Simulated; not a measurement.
System: Cs$_{2}$PdBr$_{6}$ (parent space group No. 225, strained and rattled), 9 atoms in the cell.

```yaml
crystal:
  lattice:
    - [0.03925, 5.36092, 5.25696]
    - [5.27446, 0.08694, 5.20927]
    - [5.29675, 5.33551, 0.06465]
  atoms:
    - { symbol: Cs, position: [0.19810, 0.21740, 0.73620] }
    - { symbol: Cs, position: [0.70726, 0.72804, 0.22783] }
    - { symbol: Pd, position: [0.95530, 0.96937, 0.48005] }
    - { symbol: Br, position: [0.72073, 0.19726, 0.71573] }
    - { symbol: Br, position: [0.21253, 0.71758, 0.25282] }
    - { symbol: Br, position: [0.18374, 0.72998, 0.72230] }
    - { symbol: Br, position: [0.72687, 0.20037, 0.23906] }
    - { symbol: Br, position: [0.19620, 0.19560, 0.25041] }
    - { symbol: Br, position: [0.73333, 0.73406, 0.71951] }
```
Lattice in Å, positions in fractions of it.

Method: development build, PBE, plane waves, PAW datasets (generated soft set 1).

Cutoff 420 eV; k-mesh 2×2×2 Γ-centred; Fermi–Dirac smearing of 0.15 eV; no spin polarisation; no spin–orbit coupling.

As given, the pressure is 3.26 GPa.

```
atom  Fx (eV/Å)  Fy (eV/Å)  Fz (eV/Å)
 Cs1     -0.100      0.093      0.024
 Cs2     -0.021      0.162     -0.098
 Pd3     -0.580      0.424      0.441
 Br4      0.654     -0.179      0.106
 Br5     -0.062     -0.232     -0.035
 Br6      0.007      0.295      0.104
 Br7      0.093     -0.198      0.019
 Br8      0.069     -0.158      0.775
 Br9     -0.061     -0.208     -1.336
```

The cell is scaled to 98 % of its volume at fixed fractional coordinates. What happens?

The pressure increases by 0.87 GPa to 4.13 GPa, a clamped-ion bulk modulus of about 43 GPa at this volume, and the free energy changes by +14.9 meV/atom.

```
atom  Fx (eV/Å)  Fy (eV/Å)  Fz (eV/Å)
 Cs1     -0.110      0.102      0.024
 Cs2     -0.021      0.178     -0.105
 Pd3     -0.625      0.423      0.479
 Br4      0.844     -0.189      0.111
 Br5     -0.204     -0.238     -0.036
 Br6      0.008      0.454      0.109
 Br7      0.098     -0.353      0.019
 Br8      0.073     -0.161      0.980
 Br9     -0.062     -0.216     -1.581
```

The stress includes the program's correction for the finite plane-wave basis.

The k-mesh is coarse, so these values belong to this mesh and can lie far from the converged ones.
